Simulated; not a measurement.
# Calculated ²³Na NMR of the central transition for NaMgH4SO6F

Cell: a structure deposited in the COD, ions relaxed with PBE at fixed cell.

Space group P2_1/m (No. 11); a = 5.7340, b = 7.2140, c = 7.2020 Å, β = 113.23°.

```csv
site,Wyckoff,site symmetry,x,y,z
Na,2e,m,0.6273,0.7500,0.1937
Mg,2a,-1,0.0000,0.0000,0.0000
H5,4f,1,0.3025,0.5952,0.3763
H9,4f,1,0.4290,0.4283,0.3082
S,2e,m,0.8484,0.2500,0.3075
O15,4f,1,0.7949,0.4185,0.1752
O19,2e,m,0.6572,0.2500,0.4070
O21,2e,m,0.1075,0.2500,0.4625
O23,4f,1,0.3296,0.5437,0.2598
F,2e,m,0.8815,0.7500,0.0190
```

One atom of each set is listed.

Computed with an electronic-structure code: DFT, r2SCAN, plane waves and PAW, scalar-relativistic, 500 eV cutoff, Γ-centred 4×3×3 k-points, Fermi–Dirac smearing 0.02 eV.

²³Na has I = 3/2 and Q = 104.0 mb (Pyykkö 2018); at 9.4 T its Larmor frequency is ν₀ = 105.9 MHz. Only the quadrupole interaction is simulated: positions count from each site's isotropic chemical shift, and J coupling is left out, as are shift anisotropy and dipolar coupling, which fast spinning averages.

Simulated pattern of one Na site (fast magic-angle spinning, Gaussian broadening 0.1 kHz):

(offset (kHz), height): (-3.048, 0), (-2.968, 0), (-2.889, 5), (-2.809, 8), (-2.730, 9), (-2.650, 9), (-2.571, 9), (-2.491, 9), (-2.412, 9), (-2.333, 10), (-2.253, 14), (-2.174, 27), (-2.094, 33), (-2.015, 35), (-1.935, 38), (-1.856, 42), (-1.776, 47), (-1.697, 61), (-1.618, 95), (-1.538, 95), (-1.459, 76), (-1.379, 70), (-1.300, 67), (-1.220, 66), (-1.141, 67), (-1.061, 69), (-0.982, 75), (-0.903, 87), (-0.823, 100), (-0.744, 84), (-0.664, 70), (-0.585, 62), (-0.505, 57), (-0.426, 53), (-0.346, 50), (-0.267, 47), (-0.188, 40), (-0.108, 15), (-0.029, 1), (0.051, 0)

Q: Which |C_Q| and η does the pattern imply?

A: The pattern spans 2.77 kHz before broadening and its centre of gravity is at -1.19 kHz, which fixes P_Q; the places of the horns and steps fix η. That gives P_Q = 2.25 MHz, |C_Q| = 2.18 MHz and η = 0.43. The sign of C_Q can't be read from the pattern.

At Na V_zz points along its one bond to F (within 7°).

The largest force is 0.7 eV/Å, so the atoms aren't at the calculated equilibrium and relaxing them would move these values. The entry's hydrogen positions were far off; the other atoms hardly move on relaxation.

Hardware: 1 thread of Arm Neoverse V1 (aarch64; 8 cores open to the job, memory cap 3.0 GiB, no GPU), a shared host with a load of 0.3 a core. Wall time 93 s, CPU time 93 s, peak memory 1.2 GiB.
